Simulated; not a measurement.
Computed with DFT PBE, scalar-relativistic, plane waves, PAW. Settings: cutoff 420 eV, Γ-centred meshes spaced at most about 0.3 Å⁻¹, and about 0.25 Å⁻¹ or finer for metals (2π included), Gaussian smearing. No spin polarisation in the final relaxations.

All energies are static (0 K, no zero-point motion).

Two forms of Zn3SnO were relaxed alike.

A.

```cif
data_structure
_symmetry_space_group_name_H-M 'P6/mmm'
_symmetry_Int_Tables_number 191
_cell_length_a 5.4892
_cell_length_b 5.4892
_cell_length_c 4.1823
_cell_angle_alpha 90.000
_cell_angle_beta 90.000
_cell_angle_gamma 120.000
_cell_volume 109.13
loop_
_atom_site_label
_atom_site_type_symbol
_atom_site_symmetry_multiplicity
_atom_site_Wyckoff_symbol
_atom_site_fract_x
_atom_site_fract_y
_atom_site_fract_z
_atom_site_occupancy
Zn1 Zn 3 g 0.50000 0.00000 0.50000 1
Sn1 Sn 1 b 0.00000 0.00000 0.50000 1
O1 O 1 a 0.00000 0.00000 0.00000 1
```

B.

```cif
data_structure
_symmetry_space_group_name_H-M 'Pm-3m'
_symmetry_Int_Tables_number 221
_cell_length_a 4.3445
_cell_length_b 4.3445
_cell_length_c 4.3445
_cell_angle_alpha 90.000
_cell_angle_beta 90.000
_cell_angle_gamma 90.000
_cell_volume 82.00
loop_
_atom_site_label
_atom_site_type_symbol
_atom_site_symmetry_multiplicity
_atom_site_Wyckoff_symbol
_atom_site_fract_x
_atom_site_fract_y
_atom_site_fract_z
_atom_site_occupancy
Zn1 Zn 3 c 0.00000 0.50000 0.50000 1
Sn1 Sn 1 a 0.00000 0.00000 0.00000 1
O1 O 1 b 0.50000 0.50000 0.50000 1
```

**Question.** Which is lower in energy, and by how much?

**Answer.** B is lower, by 129 meV/atom. A has space group P6/mmm (No. 191), 21.8 Å³/atom and no gap on its mesh; B has the antiperovskite type, space group Pm-3m (No. 221), 16.4 Å³/atom and no gap. Counting Sn or Zn atoms around O (for each partner element, those within 1.25 times its shortest distance or 1.15 times the sum of covalent radii, where it is the nearest in units of that sum or under 1.3), A has O 2 and B has O 6. The denser one is the lower, and pressure would at first widen the difference. Both come from invented guesses.

Cells relaxed within their symmetry can be saddle points.

The preference for B, by 129 meV/atom, most likely comes from how oxygen is bonded. In A, oxygen bridges two Sn atoms in linear Sn–O–Sn pillars between flat Zn3Sn kagome layers, so Zn, which binds oxygen more strongly than Sn does, is left with essentially metallic contacts. In B, oxygen sits in a Zn6 octahedron, gaining both more metal neighbours and the more favourable partner. The pillars also hold the layers of A apart and leave empty space between them, which explains its larger volume.

The antiperovskite would formally balance as Zn(II), O(−II) and Sn(−IV), as in the alkaline-earth analogues. Zinc is much less electropositive than calcium or strontium, however, so such complete charge transfer to tin is doubtful, and the absence of a gap in B fits a partly metallic Zn–Sn framework. The ordering of the two forms does not show that Zn3SnO would resist decomposition into ZnO and metallic Zn and Sn, an obvious competing route.

Run times: of two of the runs behind this (PBE cell relaxation; inputs of 5 atoms), the shorter took 77 s of wall time and the longer 3.3 min, on one thread of AMD EPYC (Zen 3). Launch command: `dft run input.yaml --threads 1 --pin off --max-ram 2560MiB --backend cpu --events-out ev --progress --plain --runs-dir out`. The hosts were shared with other jobs. The program was a development build.
